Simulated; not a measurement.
Single point with PBE, with U_eff = 2.7 eV on Os d (all-electron-ortho-atomic projectors), collinear spin. Cutoff 420 eV, PAW datasets, 6×6×6 Γ-centred k mesh, fermi-dirac filling (width 0.086 eV).

Computed maps in the lattice plane spanned by b (left to right, 3.96 Å, 12 points from zero) and c (bottom to top, 3.96 Å, 12 points from zero), 90° apart, at height 0.000 along a. The fields are smooth PAW ones with compensation charges, not the true ones near nuclei.

Valence density. Digits on a logarithmic scale: 0 up to 0.03 e/Å³, each further digit a factor of 1.6, 9 from 1.3 e/Å³ up:
```
999789998799
998668986689
876545554567
986433333468
998531113589
999531113599
998531113589
986433333468
876545554567
998668986689
999789998799
999899999899
```

Spin density. Ten even steps from '0' (-0.02 e/Å³) to '9' (0.45 e/Å³):
```
495102720159
054101210145
011000000011
000000000000
021000000012
672000000027
021000000012
000000000000
011000000011
054101210145
495102720159
740000600004
```

Question: The cell is CaOsO3. Which atoms lie within 0.2 Å of this plane, and where (fractions of b and c)?

Answer: Os at (0.00, 0.00), O at (0.50, 0.00), O at (0.00, 0.50). The whole cell:
```yaml
crystal:
  lattice:
    - [3.96110, 0.00000, 0.00000]
    - [0.00000, 3.96110, 0.00000]
    - [0.00000, 0.00000, 3.96110]
  atoms:
    - { symbol: Os, position: [0.00000, 0.00000, 0.00000] }
    - { symbol: O, position: [0.50000, 0.00000, 0.00000] }
    - { symbol: O, position: [0.00000, 0.50000, 0.00000] }
    - { symbol: O, position: [0.00000, 0.00000, 0.50000] }
    - { symbol: Ca, position: [0.50000, 0.50000, 0.50000] }
```

Magnetic state (reached from a saved solution, and it need not be the lowest): Os1 up.

Origin: a known structure type with other elements, at an estimated volume, so it need not be a known compound.

Run time: the run behind this (5 atoms in its input) took 43 s on one thread (processor not recorded). The program was a development build.
